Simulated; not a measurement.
# Gap and volume across the zincblende alloy of InP and GaP

Calculated with an electronic-structure code (density functional theory, PAW, plane waves); no spin–orbit coupling unless a column names it. Quasirandom supercells of 64 atoms; x is the share of GaP. The table shows one arrangement for each x. Volume and atoms (shape held) relaxed with PBEsol at the single k point (¼, ¼, ¼) without its symmetry partners; gaps are single points at Γ of the supercell, onto which other points of the small cell's zone fold.

An indirect band minimum needn't fold onto Γ of this cell; where it doesn't, the gap shown is wider than the crystal's.

```
    x  volume per atom (Å³)  HSE06 gap (eV)
0.375                 23.30            1.75
0.438                 22.97            1.82
0.562                 22.30            1.99
0.938                 20.41            2.26
```

**Question.** Estimate the HSE06 gap and the volume of a cell at x = 0.812.

**Answer.** A line between the neighbours at x = 0.562 and 0.938 gives 2.17 eV. A straight line through the volumes, 25.21 − 5.12·x, gives 21.05 Å³. The run gave 2.25 eV and 21.03 Å³ per atom.

The gap widens with GaP content, but almost all of the rise comes before x = 0.812; from there to x = 0.938 it goes only from 2.25 to 2.26 eV. The linear estimate of 2.17 eV falls short because it draws a chord across this bend. Ordinary bowing within a single band would put the gap below the chord, not above it, so a change in the character of the conduction-band edge is the probable cause. In InP-rich alloys the edge is the Γ state, antibonding and largely s-like, which climbs steeply as the bonds shorten. GaP is an indirect semiconductor whose lowest conduction states lie near X and shift much less with composition.

The volume shows no such break and follows the line closely, as expected when the smaller Ga replaces In in the same tetrahedral network and bond-angle distortions take up much of the mismatch. Without the orbital character or spectral weight of the band-edge states, the gaps suggest a direct-to-indirect crossover but don't fix its composition.

Timing: 13 of the runs behind this (inputs of 64 atoms) took 3.8 s to 1.7 min of wall time each (median 33 s), on one NVIDIA GB300 or H100 GPU, with 4 to 8 threads of AMD EPYC 7R13 or Arm Neoverse V2. Launch command of the longest: `dft run in.yaml --threads 4 --pin off --max-ram 61750MiB --runs-dir r --events-out ev --progress --plain --backend cuda --devices 0, --max-vram 37GiB`. The hosts were shared with other jobs. The program was a development build.
